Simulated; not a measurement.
Theory: DFT PBE, scalar-relativistic, plane waves, PAW. All cells share a 420 eV cutoff and Γ-centred k meshes spaced at most about 0.3 Å⁻¹ (about 0.25 or finer for metals, 2π included). No spin polarisation.

All energies are static (0 K, no zero-point motion).

Two forms of LiBe₄ were relaxed alike.

A. Space group R-3m (No. 166), trigonal, a = 3.677 Å, c = 22.213 Å. Around Li lie 7 Be at 2.19–2.35 Å, 1 Li at 2.34 Å and 6 Be at 2.57–2.66 Å; Be on its first site has 2 Be at 2.15–2.16 Å, 3 Li at 2.19 Å, 3 Be at 2.30 Å, 3 Be at 2.49 Å and 3 Be at 2.78 Å; Be on its second site has 5 Be at 2.15–2.29 Å, 3 Li at 2.25 Å, 3 Be at 2.49 Å and 3 Li at 2.66 Å; around Be on its third site lie 8 Be at 2.18–2.31 Å, 3 Be at 2.48 Å and 3 Li at 2.57 Å; around Be on its fourth site lie 4 Be at 2.15–2.16 Å, 3 Be at 2.31 Å, 1 Li at 2.35 Å, 3 Be at 2.48 Å and 3 Be at 2.78 Å.

B. Space group R-3m (No. 166), trigonal, a = 2.284 Å, c = 29.266 Å. Li is surrounded by 6 Li at 2.28 Å and 6 Be at 2.50 Å; Be on its first site is surrounded by 9 Be at 2.25–2.28 Å and 3 Li at 2.50 Å; Be on its second site is surrounded by 12 Be at 2.25–2.28 Å.

Problem. Which form is favoured at zero pressure, and by what margin per atom?

Solution. A is lower, by 41 meV/atom. A has Li and Be ordered on bcc sites, space group R-3m (No. 166), 8.7 Å³/atom and no gap on its mesh; B has Li and Be ordered on fcc sites, space group R-3m (No. 166), 8.8 Å³/atom and no gap. Counting all near atoms (those within 1.25 times the shortest distance at each site; a slash parts the counts of unlike sites), A has Li 14, Be 11/14 and B has Li 12, Be 12. Even the lower one lies +0.10 eV/atom against the reference forms of the elements (uncorrected), so neither is stable at this level. Both come from invented guesses.

Cells relaxed within their symmetry can be saddle points.
